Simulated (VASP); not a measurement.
Wanted: the native input for a VASP 6.6.1 run.

```
Task                               : relaxation of cell and atoms
Functional                         : HSE03
Potentials or basis                : VASP PAW PBE potentials, release 64 (Sn_d, S)
Cutoff                             : 600 eV
k mesh                             : 4 × 4 × 4
Occupations                        : fermi-dirac, width 0.05 eV
Spin                               : no spin polarisation
Grid for exact exchange (PRECFOCK) : Fast
Further INCAR settings             : ALGO = Normal; EDIFF = 1e-06; IBRION = 2; EDIFFG = -0.005; NSW = 40; ISIF = 3
```

Crystal: SnS.

```
CELL_PARAMETERS angstrom
3.66318 0.00000 0.00000
0.00000 3.66318 0.00000
0.00000 0.00000 3.66318
ATOMIC_POSITIONS crystal
Sn 0.00000 0.00000 0.00000
S 0.50000 0.50000 0.50000
```

The cell was built by a generator and needn't be a form met in nature.

The input as run:

POSCAR

```
SnS
1.0
    3.6631762100      0.0000000000      0.0000000000
    0.0000000000      3.6631762100      0.0000000000
    0.0000000000      0.0000000000      3.6631762100
Sn S
1 1
Direct
    0.0000000000      0.0000000000      0.0000000000
    0.5000000000      0.5000000000      0.5000000000
```

INCAR.step1

```
PREC = Accurate
ENCUT = 600
EDIFF = 1E-5
ISMEAR = -1
SIGMA = 0.05
LREAL = F
LASPH = T
NELM = 60
ALGO = Normal
LWAVE = T
LCHARG = F
GGA = PE
```

INCAR.step2

```
PREC = Accurate
ENCUT = 600
EDIFF = 1E-6
ISMEAR = -1
SIGMA = 0.05
LREAL = F
LASPH = T
NELM = 60
ALGO = Normal
ISIF = 3
LWAVE = F
LCHARG = F
GGA = PE
LHFCALC = T
HFSCREEN = 0.3
PRECFOCK = Fast
IBRION = 2
NSW = 40
EDIFFG = -0.005
ISTART = 1
```

KPOINTS

```
Automatic mesh
0
Gamma
  4 4 4
```

Potentials or basis: VASP PAW PBE potentials, release 64 (Sn_d, S).

Run with:

```bash
$ cat potpaw_PBE.64/Sn_d/POTCAR potpaw_PBE.64/S/POTCAR > POTCAR
$ cp INCAR.step1 INCAR
$ mpirun -np 1 vasp_std > vasp.out
$ cp INCAR.step2 INCAR
$ mpirun -np 1 vasp_std > vasp.out
```

Results of the run:

```yaml
Relaxed_volume: 22.00 Å³/atom
Relaxed_cell: a = 3.530 Å, b = 3.530 Å, c = 3.530 Å, α = 90.00°, β = 90.00°, γ = 90.00°
Space_group_after_relaxing_to_0.05_Å: Pm-3m (No. 221)
Energy_gained_by_relaxing: 52.9 meV/atom
Ionic_steps: 3
Pressure_after_relaxing: 0.0 GPa
Band_gap_on_the_k_mesh: none (metal or under the smearing width)
```

Caveat: the k mesh is coarse (spacing up to 0.43 Å⁻¹), so the values aren't converged, least of all with exact exchange; the PAW data sets were made with another functional, which shifts forces and pressure a little.

Wall time 4.2 min on 1 thread of Intel(R) Xeon(R) 6975P-C (Granite Rapids), with other jobs on the host, peak memory 0.28 GiB.
